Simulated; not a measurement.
Computed with DFT PBE, scalar-relativistic, plane waves, PAW. All cells share a 420 eV cutoff and Γ-centred k meshes spaced about 0.3 Å⁻¹ or finer (0.25 for metals, 2π included). No spin polarisation in the final relaxations.

Each of these unrelaxed guesses is relaxed in cell and atoms within its symmetry. A guess keeps its type if space group and coordination stay and the shape of the cell changes little (axis ratios within about 15 %, angles within 6°); the volume may change.

1. Ge7P

```cif
data_structure
_symmetry_space_group_name_H-M 'P-43m'
_symmetry_Int_Tables_number 215
_cell_length_a 5.6000
_cell_length_b 5.6000
_cell_length_c 5.6000
_cell_angle_alpha 90.000
_cell_angle_beta 90.000
_cell_angle_gamma 90.000
_cell_volume 175.62
loop_
_atom_site_label
_atom_site_type_symbol
_atom_site_symmetry_multiplicity
_atom_site_Wyckoff_symbol
_atom_site_fract_x
_atom_site_fract_y
_atom_site_fract_z
_atom_site_occupancy
Ge1 Ge 3 c 0.00000 0.50000 0.50000 1
Ge2 Ge 4 e 0.25000 0.75000 0.75000 1
P1 P 1 a 0.00000 0.00000 0.00000 1
```

2. Ta2Al5

```cif
data_structure
_symmetry_space_group_name_H-M 'Cmmm'
_symmetry_Int_Tables_number 65
_cell_length_a 6.4648
_cell_length_b 8.2163
_cell_length_c 4.3360
_cell_angle_alpha 90.000
_cell_angle_beta 90.000
_cell_angle_gamma 90.000
_cell_volume 230.32
loop_
_atom_site_label
_atom_site_type_symbol
_atom_site_symmetry_multiplicity
_atom_site_Wyckoff_symbol
_atom_site_fract_x
_atom_site_fract_y
_atom_site_fract_z
_atom_site_occupancy
Ta1 Ta 4 j 0.50000 0.85136 0.50000 1
Al1 Al 8 p 0.14890 0.88877 0.00000 1
Al2 Al 2 b 0.50000 0.00000 0.00000 1
```

Q: Which keep their type?

A: Guess 1 keeps its type.

| guess | kept | start group | end group | V start (Å³/atom) | V end | b/a and c/a, end over start | nearest neighbours start | nearest neighbours end |
| --- | --- | --- | --- | --- | --- | --- | --- | --- |
| 1 | yes | P-43m | P-43m | 22.0 | 23.8 | 1.00, 1.00 | Ge 4, P 4 | Ge 4, P 4 |
| 2 | no | Cmmm | Cmmm | 16.5 | 17.3 | 1.29, 0.59 | Al 2/8, Ta 3 | Al 9/10, Ta 12 |

Neighbours count within 15 % of an atom's shortest distance; end groups are read at 0.02 Å (0.05 Å in metals).

Spin–orbit coupling, which can matter for Ta, is left out. A magnetic state wasn't ruled out in cells without spin, among them Ge7P P-43m. With atoms moved at random, Ta2Al5 Cmmm (by 33 meV/atom) fell into a lower structure. Without a clear test, and held by symmetry: Ge7P P-43m.

In counts of neighbours, a slash parts the counts of unlike sites.

Timing: 4 of the runs behind this (PBE cell relaxation; inputs of 7 to 8 atoms) took 11 to 96 s of wall time each, on one thread of Intel Xeon 6975P-C (Granite Rapids) or Intel Xeon Platinum 8259CL (Skylake/Cascade Lake). Launch command: `dft run input.yaml --threads 1 --pin off --max-ram 2560MiB --backend cpu --events-out ev --progress --plain --runs-dir out`. The hosts were shared, so the times are rough. The program was a development build.
